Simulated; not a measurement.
# Relaxing Pt₃C

Level of theory: DFT PBE, scalar-relativistic, plane waves, PAW. Cutoff 420 eV, Γ-centred k mesh, Gaussian smearing, no spin polarisation in the final step.

The start puts Pt₃C on the Li3N structure type (P6/mmm, No. 191), with C in place of N, Pt in place of Li, at a guessed volume.

```xyz
4
Lattice="3.9347 0.0000 0.0000 -1.9674 3.4076 0.0000 0.0000 0.0000 4.1527" Properties=species:S:1:pos:R:3 pbc="T T T"
Pt    0.0000    0.0000    2.0764
Pt    0.0000    2.2717    0.0000
Pt    1.9674    1.1359    0.0000
C     0.0000    0.0000    0.0000
```

Cell and atoms relax at zero pressure; the relaxation can't lower the symmetry of the start. After a coarse first stage the cell is made exact in the group found at 0.06 Å.

Energies over the elements count from the elements' standard structures at the same level, with no empirical corrections.

Describe the relaxed structure.

It keeps P6/mmm (No. 191). The result has the Li3N structure. Conventional cell: a = 4.399 Å, c = 3.860 Å. Pt on Wyckoff site b (1 atom of the primitive cell) has 2 C at 1.93 Å; Pt on Wyckoff site c (2 atoms of the primitive cell) is coordinated by 3 C at 2.54 Å and 3 Pt at 2.54 Å; C is coordinated by 2 Pt at 1.93 Å and 6 Pt at 2.54 Å.

```
Pt C
1.0
     4.39896    0.00000    0.00000
    -2.19948    3.80961    0.00000
     0.00000    0.00000    3.85957
Pt C
3 1
Direct
  0.00000 0.00000 0.50000
  0.33333 0.66667 0.00000
  0.66667 0.33333 0.00000
  0.00000 0.00000 0.00000
```

What are its volume, energy, density and gap?

The volume per atom is 16.17 Å³ and the density is 15.33 g/cm³. The energy over the elements is 1.11 eV/atom and the gap on the 12×12×12 mesh is 0 eV (a metal).

The final run used a 12×12×12 mesh on its 4-atom cell and 0.10 eV smearing. For metals, differences of a few meV/atom aren't resolved. Spin–orbit coupling is left out. A structure relaxed within its symmetry needn't be a true minimum.

Cost: 3 runs of about 0.79 core-minutes in all, on Intel Xeon 6975P-C (Granite Rapids) (shared hosts).